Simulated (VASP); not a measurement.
## TiSi: relaxation of cell and atoms with PBE

The system is TiSi.

```
CELL_PARAMETERS angstrom
2.80182 0.00000 0.00000
0.00000 2.80182 0.00000
0.00000 0.00000 3.74447
ATOMIC_POSITIONS crystal
Ti 0.50000 0.50000 0.50000
Si 0.00000 0.00000 0.00000
```

The cell was built by a generator and needn't be a form met in nature.

- Program: VASP 6.6.1
- Task: relaxation of cell and atoms
- Functional: PBE
- Potentials or basis: VASP PAW PBE potentials, release 64 (Ti_sv, Si)
- Cutoff: 520 eV
- k mesh: 7 × 7 × 6
- Occupations: gaussian, width 0.15 eV
- Spin: no spin polarisation
- Further INCAR settings: PREC = Normal; ALGO = Fast; EDIFF = 0.0001; IBRION = 2; EDIFFG = -0.08; NSW = 24; ISIF = 3

```json
{"Relaxed volume": "14.56 Å³/atom", "Relaxed cell": "a = 2.756 Å, b = 2.756 Å, c = 3.833 Å, α = 90.00°, β = 90.00°, γ = 90.00°", "Space group after relaxing (to 0.05 Å)": "P4/mmm (No. 123)", "Energy gained by relaxing": "6.2 meV/atom", "Ionic steps": "9", "Pressure after relaxing": "-0.2 GPa", "Band gap on the k mesh": "none (metal or under the smearing width)"}
```

Stress tensor (GPa, compression positive):
```
-0.07  0.00  0.00
 0.00 -0.07  0.00
 0.00  0.00 -0.37
```

The path:
```csv
step,energy change (eV),largest force (eV/Å),pressure (GPa),volume (Å³)
1,0.0000,0.0000,-1.88,29.39
2,-0.0091,0.0000,1.49,28.66
3,-0.0093,0.0000,1.75,28.69
4,-0.0093,0.0000,1.70,28.76
5,-0.0068,0.0000,0.33,29.08
6,-0.0091,0.0000,0.59,28.83
7,-0.0093,0.0000,0.85,28.78
8,-0.0126,0.0000,0.93,29.02
9,-0.0124,0.0000,-0.17,29.12
```

Final structure:
```
Ti Si
1.0
     2.75641    0.00000    0.00000
     0.00000    2.75641    0.00000
     0.00000    0.00000    3.83271
Ti Si
1 1
Direct
  0.50000 0.50000 0.50000
  0.00000 0.00000 0.00000
```

Levels at points of the mesh, in eV from the Fermi level:
| k point | band 6 | band 7 | band 8 | band 9 | band 10 | band 11 |
| --- | --- | --- | --- | --- | --- | --- |
| (0.00, 0.00, 0.00) | -2.58 | -2.02 | -1.45 | 1.94 | 1.94 | 3.23 |
| (0.00, 0.00, 0.50) | -6.69 | -1.15 | 0.39 | 1.06 | 1.06 | 3.25 |

It took 60 s on 1 thread of AMD EPYC 7R13 Processor (Zen 3) (shared host), peak memory 0.1 GiB.

Caveat: the relaxation stopped at a loose force limit of 0.08 eV/Å, so its end isn't a converged minimum.
